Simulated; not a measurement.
# Strain and the gap of ZrO2 (fluorite)

Fluorite ZrO2, relaxed with r2SCAN. It is cubic, Fm-3m (No. 225); a = 5.089 Å in the conventional setting, 10.99 Å³ an atom. Zr has 8 O at 2.20 Å; O has 4 Zr at 2.20 Å.

The axes x, y and z are those of this cell:
```yaml
crystal:
  lattice:
    - [0.00000, 2.54471, 2.54471]
    - [2.54471, 0.00000, 2.54471]
    - [2.54471, 2.54471, 0.00000]
  atoms:
    - { symbol: Zr, position: [0.00000, 0.00000, 0.00000] }
    - { symbol: O, position: [0.25000, 0.25000, 0.25000] }
    - { symbol: O, position: [0.75000, 0.75000, 0.75000] }
```

Unstrained: PBE gives an indirect gap of 3.361 eV, from X to Γ; the least direct gap is 3.803 eV at X. The r2SCAN gap is indirect, 3.887 eV (X to Γ), below the direct gap of 4.289 eV at X. The HSE06 gap is indirect, 4.980 eV (X to Γ), below the direct gap of 5.375 eV at X. Meshes: PBE 8×8×8, r2SCAN 8×8×8, HSE06 6×6×6. Strains are changes of length per length, and xy shears are angles. After each strain the atoms were relaxed again with r2SCAN within the symmetry that the strain leaves, so tilts or polar shifts that break it weren't tested; points keep the names that they have in the unstrained zone. The values are computed, spin-unpolarised, and not measurements.

Changes of the least gap in eV (an overlap counts as a negative gap):

| strain | volume change (%) | space group | PBE | r2SCAN | HSE06 | energy rise, r2SCAN (meV/atom) |
| --- | --- | --- | --- | --- | --- | --- |
| xy shear, engineering strain (angle) +2.0 % | 0.0 | Immm | -0.001 | -0.001 | -0.001 | 1.0 |
| isotropic -0.5 % on every length | -1.5 | Fm-3m | +0.042 | +0.046 | +0.049 | 2.0 |
| epitaxial +2.5 % in the plane normal to [111], free normal strain -2.85 % | +2.1 | R-3m | -0.041 | -0.051 | -0.054 | 12.5 |
| uniaxial +5.0 % along x | +5.0 | I4/mmm | -0.591 | -0.618 | -0.647 | 45.2 |
| isotropic +5.0 % on every length | +15.8 | Fm-3m | -0.421 | -0.475 | -0.506 | 170.0 |

Xy shear, engineering strain (angle) +2.0 %. HSE06: the gap goes from 4.980 to 4.979 eV (-0.001 eV). Stress change with r2SCAN, compression positive: xx +0.07, yy +0.07, zz +0.04, xy -1.41 GPa.

Isotropic -0.5 % on every length. HSE06: the gap goes from 4.980 to 5.029 eV (+0.049 eV). Stress change with r2SCAN, compression positive: xx +3.99, yy +3.99, zz +3.99 GPa. For HSE06, dE_g/d ln V = -3.3 eV over this step.

Epitaxial +2.5 % in the plane normal to [111], free normal strain -2.85 %. HSE06: the gap goes from 4.980 to 4.926 eV (-0.054 eV). Stress change with r2SCAN, compression positive: xx -4.74, yy -4.74, zz -4.74, xy +2.38, xz +2.38, yz +2.38 GPa.

Uniaxial +5.0 % along x, other directions held. HSE06: the gap goes from 4.980 to 4.333 eV (-0.647 eV). Stress change with r2SCAN, compression positive: xx -25.44, yy -4.12, zz -4.12 GPa.

Isotropic +5.0 % on every length. HSE06: the gap goes from 4.980 to 4.474 eV (-0.506 eV). Stress change with r2SCAN, compression positive: xx -27.68, yy -27.68, zz -27.68 GPa. For HSE06, dE_g/d ln V = -3.5 eV over this step.

The meshes of the hybrids are coarse, so their gaps aren't converged to the digits shown.

Wall time of the runs with 3 atoms in the input: PBE single point (6 runs), 2 to 5.4 s each; r2SCAN single point (6 runs), 4.9 to 10 s each; HSE06 single point (6 runs), 2 to 2.8 min each. They ran on 2 threads (processor not recorded). Launch command: `dft run input.yaml --threads 2 --pin off --max-ram 2211MiB --backend cpu --events-out ev --progress --plain --runs-dir out`. Each time covers all that its run computed. The program was a development build.
